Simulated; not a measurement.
**TaNO: Ta-181 nuclear quadrupole resonance**

Cell: a structure deposited in the COD, its atoms then relaxed with PBE in this cell.

Space group P2_1/c (No. 14); a = 4.9680, b = 5.0370, c = 5.1850 Å, β = 99.56°.

```
site  Wyckoff  site symmetry       x       y       z
  Ta       4e              1  0.2941  0.0455  0.2160
   N       4e              1  0.4417  0.7562  0.4806
   O       4e              1  0.0627  0.3269  0.3454
```

One atom of each set is listed.

Computed with an electronic-structure code: DFT, r2SCAN, plane waves and PAW (field gradients read without the response of the frozen cores, which leaves them typically 4 to 6 % off), scalar-relativistic, 500 eV cutoff, Γ-centred 4×4×4 k-points, Fermi–Dirac smearing 0.02 eV.

Ta-181: I = 7/2, Q = 3170 mb (year-2017 value). Static lattice, zero field.

Question: Predict the zero-field Ta-181 lines of each site.

Answer: For I = 7/2 and η = 0 the lines are |C_Q|/14 times 1, 2 and 3; η shifts the lowest up most. At large η the states mix, and weaker lines appear at sums of the main ones; lines under 5 % of the strongest are left out.

| site | atoms | V_zz (10²¹ V/m²) | C_Q (MHz) | η | line frequencies (MHz) |
| --- | --- | --- | --- | --- | --- |
| Ta | 4 | -12.79 | -980 | 0.62 | 127.6, 133.0, 201.5, 260.6 |

Without spin–orbit coupling the gradients at and beside Ta can be off by some per cent, at some sites by more.

The run took 18 s of wall time (18 s of CPU time) and 0.81 GiB at its peak, on 1 thread of AMD EPYC 9R14 (Zen 4) (x86_64; 16 cores open to the job, memory cap 3.0 GiB, no GPU), a shared host with a load of 0.2 a core.
